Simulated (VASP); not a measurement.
The system is NiF2.

```xyz
3
Lattice="2.5436 -1.5593 0.0000 2.5436 1.5593 0.0000 -0.0025 0.0000 3.5870" Properties=species:S:1:pos:R:3 pbc="T T T"
Ni    0.0000    0.0000    0.0000
F     3.4987    0.0000    1.0363
F     1.5859    0.0000    2.5507
```

The cell comes from a database or a generator and needn't be the stable form of this composition.

Base run:

| Quantity | Value |
| --- | --- |
| Program | VASP 6.6.1 |
| Functional | PBE |
| Potentials or basis | VASP PAW PBE potentials, release 64 (Ni, F) |
| Cutoff | 520 eV |
| k mesh | 7 × 7 × 5 |
| Occupations | gaussian, width 0.05 eV |
| Spin | no spin polarisation |
| Hubbard terms | Ni d U = 7 eV |

Its results: pressure 10.4 GPa; largest force 1.972 eV/Å.

**Question.** The run is repeated on the same cell with these changes: spin from no spin polarisation to non-collinear spin, random start, spin-orbit coupling; further incar settings from ALGO = Normal; EDIFF = 1e-07 to ALGO = Fast; EDIFF = 1e-06. What comes out?

**Answer.** Pressure 12.6 GPa; net moment 0.04 μB per cell; largest force 2.015 eV/Å.

Caveats: forces of over 1 eV/Å show positions far from the minimum, so gaps and moduli don't describe the material at rest.

Not every run made on this cell is shown here.

Wall times with 3 atoms in the input: PBE+U single point, 23 s; PBE+U single point with spin-orbit coupling, 12 min. They ran on one MPI rank of Intel Xeon Platinum 8488C (Sapphire Rapids). Launch command of the longer: `mpirun -np 1 vasp_ncl > vasp.out`. The times give a sense of scale, and aren't a controlled comparison. The hosts were shared, so the times are rough.
